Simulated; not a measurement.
**PdTe2 (1T monolayer): the band gap by level of theory**

All numbers come from a PAW code. Non-magnetic throughout. Whether this structure exists isn't addressed.

The cell is PdTe2 as a 1T monolayer; cell and atoms were relaxed with r2SCAN. In-plane lattice: a = 3.988 Å, b = 3.988 Å, γ = 120.0°; thickness between the outer nuclei 2.78 Å. Around Pd lie 6 Te at 2.69 Å; around Te lie 3 Pd at 2.69 Å.

Relaxed lattice by functional, symmetry kept:
```csv
functional,k mesh,a (Å),thickness (Å)
PBE,6×6×1,4.035,2.75
r2SCAN,6×6×1,3.988,2.78
PBEsol,6×6×1,3.972,2.72
LDA,6×6×1,3.935,2.71
HSE06,6×6×1,3.974,2.74
```

On this one geometry the levels give:
```json
{"level": "LDA", "k mesh": "12×12×1", "gap (eV)": "0.17", "kind": "indirect", "edges": "Γ → Γ–M (0.43)", "least direct gap (eV)": "0.59"}
{"level": "PBE+SOC", "k mesh": "12×12×1", "gap (eV)": "none (overlap 0.13)", "kind": "–", "edges": "–", "least direct gap (eV)": "–"}
{"level": "r2SCAN", "k mesh": "12×12×1", "gap (eV)": "0.33", "kind": "indirect", "edges": "Γ → K–Γ (0.25)", "least direct gap (eV)": "0.75"}
{"level": "r2SCANh", "k mesh": "6×6×1", "gap (eV)": "0.63", "kind": "indirect", "edges": "Γ → Γ–M (0.43)", "least direct gap (eV)": "1.05"}
{"level": "HSE06", "k mesh": "6×6×1", "gap (eV)": "0.49", "kind": "indirect", "edges": "Γ → Γ–M (0.43)", "least direct gap (eV)": "0.94"}
{"level": "HSE06+SOC", "k mesh": "6×6×1", "gap (eV)": "0.10", "kind": "indirect", "edges": "Γ → Γ–M (0.43)", "least direct gap (eV)": "0.80"}
{"level": "PBE0", "k mesh": "6×6×1", "gap (eV)": "1.02", "kind": "indirect", "edges": "Γ → Γ–M (0.43)", "least direct gap (eV)": "1.47"}
{"level": "r2SCAN0", "k mesh": "6×6×1", "gap (eV)": "1.11", "kind": "indirect", "edges": "Γ → Γ–M (0.43)", "least direct gap (eV)": "1.55"}
```
PBE+SOC, HSE06+SOC: smearing of 0.02 eV; the others have fixed occupations.
Wave cutoffs: 420 eV, 500 eV (r2SCAN, r2SCANh, r2SCAN0).
Points off the special ones are mesh points or PBE's searched band edges, reused at the other levels. PBE's own run along the path (0.22 eV) came before the search for the edges and missed one, so it isn't listed.

The HSE06 gap is indirect, 0.49 eV (Γ to Γ–M (0.43 of the way from Γ)), below the direct gap of 0.94 eV at Γ–M (0.40 of the way from Γ). Spin-orbit coupling changes the HSE06 gap by -0.40 eV, to 0.10 eV.

Spin-orbit coupling changes the least gap by -0.39 eV, while at Γ the distance between the top filled and the lowest empty level goes from 2.05 to 1.34 eV: it reshapes the band edges, and can invert them, so it can't be left out. The levels disagree on the kind of gap: indirect with LDA, r2SCAN, r2SCANh, HSE06, HSE06+SOC, PBE0, r2SCAN0; no gap with PBE+SOC.

Only the levels marked +SOC include spin-orbit coupling.

Overlapping bands make a metal at that level, for which these meshes are coarse; small forces, stresses and energy differences are uncertain. A small overlap in a semilocal functional can be an artefact that a hybrid or GW lifts.

The meshes of the hybrids are coarse, so their gaps aren't converged to the digits shown.

Cost: 14 timed runs behind this (inputs of 3 atoms) took 7 s to 4.6 min of wall time each (median 50 s), on 2 threads of AMD EPYC 7R13 (Zen 3), plus one NVIDIA H100 GPU for 11 of the runs. Of these: LDA single point, 7 s on 2 threads; r2SCAN single point, 19 s on 2 threads; LDA relaxation, 43 s on one NVIDIA H100 GPU, with 2 threads; HSE06 single point, 68 s on one NVIDIA H100 GPU, with 2 threads; r2SCANh single point, 2 min on one NVIDIA H100 GPU, with 2 threads; HSE06 relaxation, 4.6 min on one NVIDIA H100 GPU, with 2 threads. This isn't a like-for-like benchmark. The hosts were shared, so the times are rough. The program was a development build.
